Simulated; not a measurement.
# Notes on HgPd

```
CELL_PARAMETERS angstrom
3.08252 0.00000 0.00000
0.00000 3.08252 0.00000
0.00000 0.00000 3.69686
ATOMIC_POSITIONS crystal
Hg 0.00000 0.00000 0.00000
Pd 0.50000 0.50000 0.50000
```

Single point with PBE, no spin polarisation. Cutoff 420 eV, PAW datasets, 11×11×9 Γ-centred k mesh, fermi-dirac filling (width 0.0939 eV).

**Question.** Metal or insulator?

**Answer.** It is a metal, with about 0.58 states/eV a cell as the mean within 0.25 eV of the Fermi level.

**Question.** Is it stable against the elements?

**Answer.** -0.18 eV an atom against the elements' usual phases (free molecules for gases, crystals otherwise, with no correction for O₂ or N₂), so it is bound against them; other compounds may still compete. Relaxing would lower it.

**Question.** Give the Bader charges.

**Answer.** Bader charges in e: Hg +0.09, Pd -0.09. In the mean Hg gives up most and Pd takes most.

**Question.** Are the atoms at rest?

**Answer.** The forces vanish by the symmetry of the sites.

**Question.** What does the stress say?

**Answer.** The pressure is 3.1 GPa (compression positive), so with the atoms held at these fractions the cell would first expand.

**Question.** What do density and ELF say about some of the short contacts?

**Answer.** Hg–Pd at 2.86 Å: least valence density 0.27 e/Å³ and ELF 0.19 there. Hg–Hg at 3.08 Å: least valence density 0.20 e/Å³ and ELF 0.16 there. Pd–Pd at 3.08 Å: least valence density 0.18 e/Å³ and ELF 0.18 there. These are pseudo-fields; inside the PAW spheres they differ from the all-electron ones.

Origin: a known structure type with other elements, at an estimated volume, so it need not be a known compound.

The run behind this (2 atoms in its input) needed 11 s (wall time) on one thread (processor not recorded). The program was a development build.
